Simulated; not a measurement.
Theory: DFT PBE, scalar-relativistic, plane waves, PAW. Settings: cutoff 420 eV, Γ-centred meshes spaced at most about 0.3 Å⁻¹ (2π included), Gaussian smearing. No spin polarisation.

Temperature and zero-point effects are left out.

Question: Order these relaxed structures of CaHI by energy, lowest first, with the energy over the lowest of them.
1.

```
Ca H I
1.0
     4.02216    0.00000    0.00000
     0.00000    4.02216    0.00000
     0.00000    0.00000    9.84756
Ca H I
2 2 2
Direct
  0.00000 0.50000 0.12351
  0.50000 0.00000 0.87649
  0.50000 0.50000 0.00000
  0.00000 0.00000 0.00000
  0.00000 0.50000 0.71370
  0.50000 0.00000 0.28630
```

2.

```
Ca H I
1.0
     3.24827   -3.24833    0.00000
     3.24827    3.24833    0.00000
     0.00000    0.00000    8.52846
Ca H I
2 2 2
Direct
  0.00094 0.99906 0.25000
  0.99906 0.00094 0.75000
  0.00000 0.00000 0.00000
  0.00000 0.00000 0.50000
  0.50098 0.49902 0.25000
  0.49902 0.50098 0.75000
```

Answer: 1 (0 meV/atom), 2 (200 meV/atom). Forms: cell 1 P4/nmm; cell 2 Cmcm. Counting H or I atoms around Ca (for each partner element, those within 1.25 times its shortest distance or 1.15 times the sum of covalent radii, where it is the nearest in units of that sum or under 1.3): cell 1 has Ca 9; cell 2 has Ca 6. Origin: cell 1, reached from a Materials Project cell, among other starts; cell 2, invented. Shaken at random and relaxed again, cell 1 came back.

No dispersion correction is applied, so the spacing and binding between layers, chains or molecules are poorly described (P4/nmm), and this can change margins and order among such cells. Spin–orbit coupling, which can matter for I, is left out. With hydrogen, zero-point motion can shift such differences by 10 meV/atom or more. Cells without such a test can be saddle points. Some types were kept out of the candidates beforehand, so the set may lack a known form.
